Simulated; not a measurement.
## Relaxing ZnSe₂

These are results of DFT PBE, scalar-relativistic, plane waves, PAW, not measurements. Cutoff 420 eV, Γ-centred k mesh, Gaussian smearing, no spin polarisation in the final step.

ZnSe₂ was placed on the MoSi2 (C11b) structure type (I4/mmm, No. 139), with Zn in place of Mo, Se in place of Si, at a guessed volume.

```yaml
crystal:
  lattice:
    - [-1.86497, 1.86497, 4.57501]
    - [1.86497, -1.86497, 4.57501]
    - [1.86497, 1.86497, -4.57501]
  atoms:
    - { symbol: Zn, position: [0.00000, 0.00000, 0.00000] }
    - { symbol: Se, position: [0.66500, 0.66500, 0.00000] }
    - { symbol: Se, position: [0.33500, 0.33500, 0.00000] }
```

Cell and atoms relax at zero pressure; the relaxation can't lower the symmetry of the start. After a coarse first stage the cell is made exact in the group found at 0.06 Å.

Energies over the elements count from the elements' standard structures at the same level, with no empirical corrections.

(1) What does it relax into?

(2) What are its volume, energy, density and gap?

Results:

(1) It keeps I4/mmm (No. 139). The result has the MoSi2 (C11b) structure. Conventional cell: a = 3.627 Å, c = 9.845 Å. Around Zn lie 8 Se at 2.84 Å, 4 Zn at 3.63 Å and 2 Se at 3.69 Å; Se has 1 Se at 2.46 Å and 4 Zn at 2.84 Å.

Space group I4/mmm (No. 139). a = 3.627 Å, b = 3.627 Å, c = 9.845 Å, α = 90.00°, β = 90.00°, γ = 90.00°
```
atom site symmetry x y z
  Zn    2a     4/mmm  0.0000  0.0000  0.0000
  Se    4e       4mm  0.5000  0.5000  0.1249
```

(2) The volume per atom is 21.6 Å³, the density is 5.7 g/cm³ and the energy over the elements is 0.12 eV/atom. The gap on the 18×18×18 mesh is 0 eV (a metal).

The final run used a 18×18×18 mesh on its 3-atom cell and 0.10 eV smearing. For metals, differences of a few meV/atom aren't resolved. Weakly bound directions are ill-defined at this level, which has no dispersion term. Symmetry constrained the relaxation, so the result can be a saddle point. The steps took about 3 core-minutes in all.

Hardware used for the timed run behind this: one thread of Arm Neoverse V1. The host was shared, and the program was a development build.
